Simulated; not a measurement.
The numbers come from plane-wave PAW DFT: r2SCAN, no spin polarisation, 500 eV, 4×4×4 (shifted by 0.5, 0, 0 steps) k points, fermi-dirac occupations (width 0.1 eV). Nothing was relaxed.

Computed maps in the lattice plane spanned by a (left to right, 4.89 Å, 15 points from zero) and c (bottom to top, 4.87 Å, 15 points from zero), 96° apart, at height 0.773 along b. The fields are smooth PAW ones with compensation charges, not the true ones near nuclei.

Valence density. Digits on a logarithmic scale: 0 up to 0.03 e/Å³, each further digit a factor of 1.6, 9 from 1.3 e/Å³ up:
```
689863103567655
899985201233345
899995200011235
899974100000125
689752112211114
355421233321002
122222344431000
023443344421000
146764333321100
358986322334322
468986322467753
467875214799975
455543125999996
544431025999986
566542014799976
```

Task: The cell is RbAsF₆. Which atoms lie within 0.2 Å of this plane, and where (fractions of a and c)?

Result: F at (0.72, 0.11), F at (0.13, 0.80). The whole cell:
```yaml
crystal:
  lattice:
    - [3.63756, 2.10617, 2.50044]
    - [-3.60094, 2.06847, 2.47865]
    - [-0.01433, -4.18024, 2.49428]
  atoms:
    - { symbol: As, position: [0.98765, 0.99376, 0.01673] }
    - { symbol: Rb, position: [0.49671, 0.50335, 0.46654] }
    - { symbol: F, position: [0.72448, 0.77266, 0.10823] }
    - { symbol: F, position: [0.13147, 0.73152, 0.79523] }
    - { symbol: F, position: [0.82321, 0.11696, 0.72757] }
    - { symbol: F, position: [0.30954, 0.23513, 0.90167] }
    - { symbol: F, position: [0.90946, 0.27565, 0.20324] }
    - { symbol: F, position: [0.21454, 0.90075, 0.29732] }
```

Origin: a known structure type with other elements, at an estimated volume, so it need not be a known compound. Caveats: atoms or cell far from equilibrium.

Timing: the run behind this (8 atoms in its input) took 59 s of wall time on one thread of Intel Xeon 6975P-C (Granite Rapids), with a peak memory of 0.62 GiB. Command: `dft run input.yaml --threads 1 --pin off --max-ram 2560MiB --backend cpu --events-out ev --progress --plain --runs-dir out`. The host was shared with other jobs. The program was a development build.
